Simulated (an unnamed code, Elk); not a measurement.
# Core-level binding energy of Pd in elemental Pd

```
CELL_PARAMETERS angstrom
0.00000 3.94697 3.94697
3.94697 0.00000 3.94697
3.94697 3.94697 0.00000
ATOMIC_POSITIONS crystal
Pd 0.00000 0.00000 0.00000
Pd 0.00000 0.00000 0.50000
Pd 0.00000 0.50000 0.00000
Pd 0.00000 0.50000 0.50000
Pd 0.50000 0.00000 0.00000
Pd 0.50000 0.00000 0.50000
Pd 0.50000 0.50000 0.00000
Pd 0.50000 0.50000 0.50000
```

The cell is held at a set volume and isn't relaxed, so it needn't be at zero pressure.

All numbers are PBEsol results (scalar-relativistic) from Elk 11.2.3 (with local patches), with a Γ-centred 6×6×6 k mesh, Fermi–Dirac smearing of 0.082 eV, R·Kmax = 7, lmax = 8, sphere radii Pd 2.50 bohr, no spin polarisation. Methods: all-electron APW+lo with Dirac cores.

Elk's basis wasn't converged run by run.

Part or all of an electron is taken from a core state of atom 1 (Pd) and put into the lowest empty bands, so the cell stays neutral. The hole repeats at 5.6 Å and is shared by both spins, which makes its energy higher than that of a spin-polarised hole, most of all for deep s shells.

PAW puts the pressure of this cell at -9.60 GPa.

| hole | ground-state level below the Fermi level (eV) | ΔE per electron (eV) | level below the new Fermi level (eV) | valence charge drawn into the sphere (e) |
| --- | --- | --- | --- | --- |
| 0.50 in 3p3/2 | 505.82 | 510.50 | 515.49 | ? |
| 1.00 in 3p3/2 | 505.82 | 515.47 | 525.86 | 1.012 |

Question: What belongs in the row "0.50 in 3p3/2", column "valence charge drawn into the sphere (e)"?

Answer: 0.543.

Question: Which two entries should agree by Slater's transition-state argument, and do they?

Answer: The level at half a hole and the energy of the whole hole: 515.49 against 515.47 eV, a difference of 0.02 eV. The whole hole costs 9.6 eV more than the depth of the ground-state level.

Question: What does the unnamed code give on PAW files with a hole dataset, in the same cell and mesh (cutoff 420 eV, files made under PBE, valence with spin)?

Answer: 3p 524.20 eV. For p, d and f shells these are weighted means of the spin–orbit lines, which lie above the line of higher j. The two programs treat the hole's spin and the core's relativity in different ways, so their absolute values needn't agree.

Question: Replace the atom by Ag (the equivalent core). How alike is the screening?

Answer: The sphere gains 1.032 e over the ground state, against 1.012 e of valence charge with the whole hole.

Wall times with 8 atoms in the input: unnamed code, 22 s, on 2 threads of AMD EPYC 7R43 (Zen 3). Time covers all that its run computed. The hosts were shared, and the unnamed code was a development build.
